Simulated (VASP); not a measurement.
# BAs: G0W0 on PBE, by tags set and frequency points

BAs, F-43m (no. 216), 2 atoms in the cell. PBE, GW; PAW potentials As_GW, B_GW (PBE set).

| Tags set | Frequency points | Quasiparticle gap on the mesh (eV) | Gap of the starting point on the mesh (eV) | Quasiparticle gap at the zone centre (eV) | Starting gap at the zone centre (eV) | Correction of the gap between the band edges on the mesh (eV) | Time (s) |
|---|---|---|---|---|---|---|---|
| NOMEGA = 48, OMEGAMAX left out | 48 | 1.90 | 1.41 | 4.08 | 3.26 | 0.49 | 8.1 |
| NOMEGA = 48, OMEGAMAX = 30 | 48 | 1.92 | 1.41 | 4.10 | 3.26 | 0.51 | 7.8 |
| NOMEGA = 96, OMEGAMAX left out | 96 | 1.90 | 1.41 | 4.07 | 3.26 | 0.49 | 8.5 |
| NOMEGA = 96, OMEGAMAX = 30 | 96 | 1.89 | 1.41 | 4.07 | 3.26 | 0.48 | 8.5 |
| NOMEGA = 96, OMEGAMAX = 20 | 96 | 1.89 | 1.41 | 4.07 | 3.26 | 0.48 | 8.5 |
| NOMEGA = 96, OMEGAMAX = 60 | 96 | 1.92 | 1.41 | 4.10 | 3.26 | 0.51 | 8.5 |
| NOMEGA = 200, OMEGAMAX left out | 200 | 1.89 | 1.41 | 4.07 | 3.26 | 0.48 | 9.8 |
| NOMEGA = 200, OMEGAMAX = 30 | 200 | 1.90 | 1.41 | 4.07 | 3.26 | 0.48 | 9.7 |

Limits: the gaps are those between levels on the mesh, so a band edge that lies off it isn't seen.

## Input of the first row

INCAR.step1:
```
SYSTEM = BAs
PREC = Accurate
ENCUT = 400
ISMEAR = 0
SIGMA = 0.05
LASPH = .TRUE.
LREAL = .FALSE.
GGA = PE
ALGO = Normal
EDIFF = 1E-8
NELM = 150
LWAVE = .TRUE.
LCHARG = .FALSE.
KPAR = 4
```

INCAR.step2, as INCAR.step1 but for:
```
- ALGO = Normal
- NELM = 150
+ ALGO = Exact
+ NELM = 1
+ ISTART = 1
+ NBANDS = 128
+ LOPTICS = .TRUE.
```

INCAR.step3:
```
SYSTEM = BAs
PREC = Accurate
ENCUT = 400
ISMEAR = 0
SIGMA = 0.05
LASPH = .TRUE.
LREAL = .FALSE.
GGA = PE
ALGO = EVGW0
NBANDS = 128
NBANDSGW = 8
ENCUTGW = 160
NOMEGA = 48
PRECFOCK = Fast
ISTART = 1
LWAVE = .FALSE.
LCHARG = .FALSE.
NELMGW = 1
KPAR = 4
```

KPOINTS:
```
k-points
0
Gamma
  4 4 4
```

POSCAR:
```
BAs
1.0
    0.0000000000      2.3885000000      2.3885000000
    2.3885000000      0.0000000000      2.3885000000
    2.3885000000      2.3885000000      0.0000000000
As B
1 1
Direct
    0.7500000000      0.7500000000      0.7500000000
    0.0000000000      0.0000000000      0.0000000000
```

Commands (each step's output is kept before the next begins):
```
cat potpaw_PBE.64/As_GW/POTCAR potpaw_PBE.64/B_GW/POTCAR > POTCAR
cp INCAR.step1 INCAR
mpirun -np 4 vasp_std > vasp.out
cp INCAR.step2 INCAR
mpirun -np 4 vasp_std > vasp.out
cp INCAR.step3 INCAR
mpirun -np 4 vasp_std > vasp.out
```

Changes of the last row against the first:
```
(step 3)
- NOMEGA = 48
+ NOMEGA = 200
+ OMEGAMAX = 30
```

VASP 6.6.1 took 8.1 s on 4 cores (Intel Xeon 6975P-C (Granite Rapids)), a shared host.
